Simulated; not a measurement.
Cd5B3O9F — O-17 NMR of the central transition

Cell: a diffraction structure from the COD, ions relaxed with PBE at fixed cell.

Space group Cm (No. 8); a = 8.0570, b = 15.9660, c = 3.4470 Å, β = 100.06°.

| site | Wyckoff | site symmetry | x | y | z |
| --- | --- | --- | --- | --- | --- |
| Cd1 | 2a | m | 0.7537 | 0.0000 | 0.2101 |
| Cd2 | 4b | 1 | 0.1463 | 0.8813 | 0.9254 |
| Cd4 | 4b | 1 | 0.5248 | 0.8234 | 0.5826 |
| B6 | 4b | 1 | 0.3436 | 0.6969 | 0.1661 |
| B8 | 2a | m | 0.4029 | 0.0000 | 0.5339 |
| O9 | 4b | 1 | 0.3318 | 0.7725 | 0.9696 |
| O11 | 4b | 1 | 0.3167 | 0.9246 | 0.4878 |
| O13 | 4b | 1 | 0.7046 | 0.1445 | 0.1497 |
| O15 | 2a | m | 0.5755 | 0.0000 | 0.6286 |
| O16 | 4b | 1 | 0.5002 | 0.6741 | 0.3728 |
| F | 2a | m | 0.9596 | 0.0000 | 0.8153 |

One atom of each set is listed; the run and its k-mesh use a cell of 18 atoms with edges of 8.94, 8.94, 3.45 Å.

Level of theory: DFT, r2SCAN, plane waves and PAW, scalar-relativistic, 500 eV cutoff, Γ-centred 3×3×6 k-points, Fermi–Dirac smearing 0.02 eV.

O-17 has I = 5/2 and Q = -25.58 mb (Pyykkö 2018); at 21.1 T its Larmor frequency is ν₀ = 121.8 MHz. Only the quadrupole interaction is simulated: positions count from each site's isotropic chemical shift, and J coupling is left out, as are shift anisotropy and dipolar coupling, which fast spinning averages.

(1) What does the O-17 spectrum (fast magic-angle spinning) show for each site?

Answers

(1) 

| site | first shell | C_Q (MHz) | η | P_Q (MHz) | δ_QIS (ppm) | breadth (kHz) |
| --- | --- | --- | --- | --- | --- | --- |
| O9 | 1 B at 1.38 Å, 3 Cd at 2.28–2.53 Å; also 1 Cd at 3.01 Å | 3.10 | 0.94 | 3.53 | -5.04 | 1.36 |
| O11 | 1 B at 1.38 Å, 3 Cd at 2.28–2.32 Å | 2.96 | 0.66 | 3.17 | -4.06 | 1.14 |
| O13 | 1 B at 1.39 Å, 3 Cd at 2.28–2.34 Å | 2.45 | 0.93 | 2.77 | -3.11 | 0.842 |
| O15 | 1 B at 1.37 Å, 2 Cd at 2.21–2.25 Å; also 2 Cd at 2.85 Å | 5.17 | 0.47 | 5.36 | -11.6 | 3.28 |
| O16 | 1 B at 1.38 Å, 3 Cd at 2.24–2.49 Å | 4.45 | 0.40 | 4.56 | -8.42 | 2.37 |

δ_QIS = −(ν_Q²/30ν₀²)[I(I+1) − 3/4](1 + η²/3) × 10⁶ ppm with ν_Q = 3|C_Q|/[2I(2I−1)]; it falls as 1/B₀² in ppm, and the breadth as 1/B₀ in kHz.

At O15 V_zz stands upright on the plane through its three neighbours (within 1°).

Without spin–orbit coupling (the program notes it for Cd) the gradients can shift by some per cent, and by up to a factor of two, as the program warns.

Run time: the run behind this (18 atoms in its input) needed 2.1 min of wall time on 2 threads of Intel Xeon at 2.5 GHz (Skylake/Cascade Lake), with a peak memory of 1.3 GiB. Launch command: `dft run input.yaml --threads 2 --pin off --max-ram 5120MiB --backend cpu --events-out ev --progress --plain --runs-dir out`. The host was shared, and the program was a development build.
